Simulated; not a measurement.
Theory: DFT PBE, scalar-relativistic, plane waves, PAW. Each cell gets a short relaxation within its symmetry: 420 eV, a coarse mesh through Γ, smearing of 0.2 eV, at most 16 steps to 0.08 eV/Å and 0.8 GPa. Magnetic atoms start with parallel moments. Energies are free energies per atom, good to about 0.1 eV/atom between metallic cells, end volumes are rough, and groups of ends are read at 0.1 Å.

Two trial cells of Cd3CuO, not yet relaxed:

A.

```xyz
5
Lattice="4.4700 0.0000 0.0000 0.0000 4.4700 0.0000 0.0000 0.0000 4.4700" Properties=species:S:1:pos:R:3 pbc="T T T"
Cd    2.2350    0.0000    2.2350
Cd    0.0000    2.2350    2.2350
Cd    2.2350    2.2350    0.0000
Cu    0.0000    0.0000    0.0000
O     2.2350    2.2350    2.2350
```

B.

```xyz
5
Lattice="5.4131 0.0000 0.0000 -2.7066 4.6879 0.0000 0.0000 0.0000 3.7359" Properties=species:S:1:pos:R:3 pbc="T T T"
Cd    1.7763    0.0000    1.8679
Cd   -0.8882    1.5383    1.8679
Cd    1.8184    3.1496    1.8679
Cu    0.0000    0.0000    0.0000
O     0.0000    0.0000    1.8679
```

Problem. Which is lower as given, and which after relaxing?

Solution. As given, A is lower by 1.18 eV/atom. Relaxed, B is lower by 0.19 eV/atom, so the order turns round. A goes from Pm-3m at 17.9 Å³/atom to Pm-3m at 19.1 Å³/atom and gains 0.02 eV/atom. B goes from P-62m at 19.0 Å³/atom to P-62m at 20.8 Å³/atom and gains 1.38 eV/atom. The closest pair in A goes from Cd–O at 2.23 Å to Cd–O at 2.29 Å. The closest pair in B goes from Cd–O at 1.78 Å to Cu–O at 1.84 Å. At the end: counting Cd or Cu atoms around O (for each partner element, those within 1.25 times its shortest distance or 1.15 times the sum of covalent radii, where it is the nearest in units of that sum or under 1.3; a plus sign parts groups by distance over the sum of covalent radii), A has O 6 and B has O 2+3. The lowest end among all the guesses of this search lies 0.16 eV/atom under the better of the two.

No Hubbard U is applied to the 3d shell of Cu. The starting moments died out in these cells; another start or a finer mesh might hold them.

Timing: of two of the runs behind this (PBE cell relaxation; inputs of 5 atoms), the shorter needed 6.8 s of wall time and the longer 42 s, on one thread of AMD EPYC 9R45 (Zen 5). Launch command: `dft run input.yaml --threads 1 --pin off --max-ram 2560MiB --backend cpu --events-out ev --progress --plain --runs-dir out`. The hosts were shared, and the program was a development build.
